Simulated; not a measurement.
Method: DFT PBE, scalar-relativistic, plane waves, PAW. All cells share a 420 eV cutoff and Γ-centred k meshes spaced at most about 0.3 Å⁻¹ (about 0.25 or finer for metals, 2π included). No spin polarisation.

Temperature and zero-point effects are left out.

Two forms of AlInAsP3 were relaxed alike.

A.

```yaml
crystal:
  lattice:
    - [3.42641, 0.00000, 0.00000]
    - [0.00000, 3.42641, 0.00000]
    - [0.00000, 0.00000, 10.17990]
  atoms:
    - { symbol: Al, position: [0.00000, 0.00000, 0.77080] }
    - { symbol: In, position: [0.50000, 0.50000, 0.59644] }
    - { symbol: P, position: [0.00000, 0.00000, 0.00875] }
    - { symbol: P, position: [0.50000, 0.50000, 0.04405] }
    - { symbol: P, position: [0.50000, 0.50000, 0.26581] }
    - { symbol: As, position: [0.00000, 0.00000, 0.34317] }
```

B.

```yaml
crystal:
  lattice:
    - [5.46704, 0.00000, 0.00000]
    - [-2.73352, 4.73460, 0.00000]
    - [0.00000, 0.00000, 5.16169]
  atoms:
    - { symbol: Al, position: [0.66667, 0.33333, 0.00000] }
    - { symbol: In, position: [0.00000, 0.00000, 0.00000] }
    - { symbol: P, position: [0.60272, 0.80136, 0.50000] }
    - { symbol: P, position: [0.19864, 0.80136, 0.50000] }
    - { symbol: P, position: [0.19864, 0.39728, 0.50000] }
    - { symbol: As, position: [0.33333, 0.66667, 0.00000] }
```

Question: Which form is favoured at zero pressure, and by what margin per atom?

Answer: A is lower, by 256 meV/atom. A has space group P4mm (No. 99), 19.9 Å³/atom and no gap on its mesh; B has space group P-6m2 (No. 187), 22.3 Å³/atom and no gap. The shortest distance is 2.26 Å (P–P) in A and 2.21 Å (P–P) in B. A holds P–P nets (shortest 2.26 Å); B holds P–P units of three or more atoms (shortest 2.21 Å). The denser one is the lower, and pressure would at first widen the difference. Even the lower one lies +0.19 eV/atom against the reference forms of the elements (uncorrected), so neither is stable at this level. In A, Al has 1 P at 2.42 Å and 4 In at 3.00 Å; around In lie 4 Al at 3.00 Å, 1 P at 3.37 Å, 4 In at 3.43 Å and 4 As at 3.54 Å; around P on its first site lie 1 Al at 2.42 Å and 4 P at 2.45 Å; As has 4 P at 2.55 Å, 1 P at 3.40 Å, 4 As at 3.43 Å and 4 In at 3.54 Å; 2 more sites not described. In B, around Al lie 3 As at 3.16 Å and 3 In at 3.16 Å; around In lie 3 Al at 3.16 Å, 3 As at 3.16 Å and 6 P at 3.19 Å; P is surrounded by 2 P at 2.21 Å, 2 As at 2.88 Å and 2 In at 3.19 Å; around As lie 6 P at 2.88 Å, 3 Al at 3.16 Å and 3 In at 3.16 Å. Both come from invented guesses.

Cells relaxed within their symmetry can be saddle points.
